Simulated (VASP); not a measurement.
Crystal: Mn.

```
Mn
1.0
     0.00000    2.45950    2.45950
     2.45950    0.00000    2.45950
     2.45950    2.45950    0.00000
Mn
2
Cartesian
  2.4595 2.4595 2.4595
  3.6892 3.6892 3.6892
```

The cell was built by a generator and needn't be a form met in nature.

```yaml
Program: VASP 6.6.1
Task: relaxation of cell and atoms
Functional: PBE
Potentials_or_basis: VASP PAW PBE potentials, release 64 (Mn_pv)
Cutoff: 600 eV
k_mesh: 14 × 14 × 14
Occupations: gaussian, width 0.1 eV
Spin: no spin polarisation
```

At the start: pressure 3.8 GPa; volume 14.88 Å³/atom.

Problem. Where does the relaxation end?

Solution. Over 3 steps the energy falls by 3.7 meV/atom and the volume is 15.22 Å³/atom (+2.3 %); space group Fd-3m (No. 227, to 0.05 Å).

The path:
```tsv
step	energy change (eV)	largest force (eV/Å)	pressure (GPa)	volume (Å³)
1	0.0000	0.0000	3.78	29.76
2	0.0027	0.0000	-3.74	31.29
3	-0.0075	0.0000	0.10	30.44
```

Final structure:
```cif
data_structure
_symmetry_space_group_name_H-M 'P 1'
_symmetry_Int_Tables_number 1
_cell_length_a 3.5047
_cell_length_b 3.5047
_cell_length_c 3.5047
_cell_angle_alpha 60.000
_cell_angle_beta 60.000
_cell_angle_gamma 60.000
_cell_volume 30.44
loop_
_atom_site_label
_atom_site_type_symbol
_atom_site_fract_x
_atom_site_fract_y
_atom_site_fract_z
_atom_site_occupancy
Mn1 Mn 0.50000 0.50000 0.50000 1
Mn2 Mn 0.75000 0.75000 0.75000 1
```

Caveat: the run has no spin polarisation.

Timing: the PBE cell relaxation behind this (2 atoms in its input) took 81 s (wall time) on one MPI rank of Intel Xeon 6975P-C (Granite Rapids). Command: `mpirun -np 1 vasp_std > vasp.out`. The host was shared with other jobs, which can slow a run.
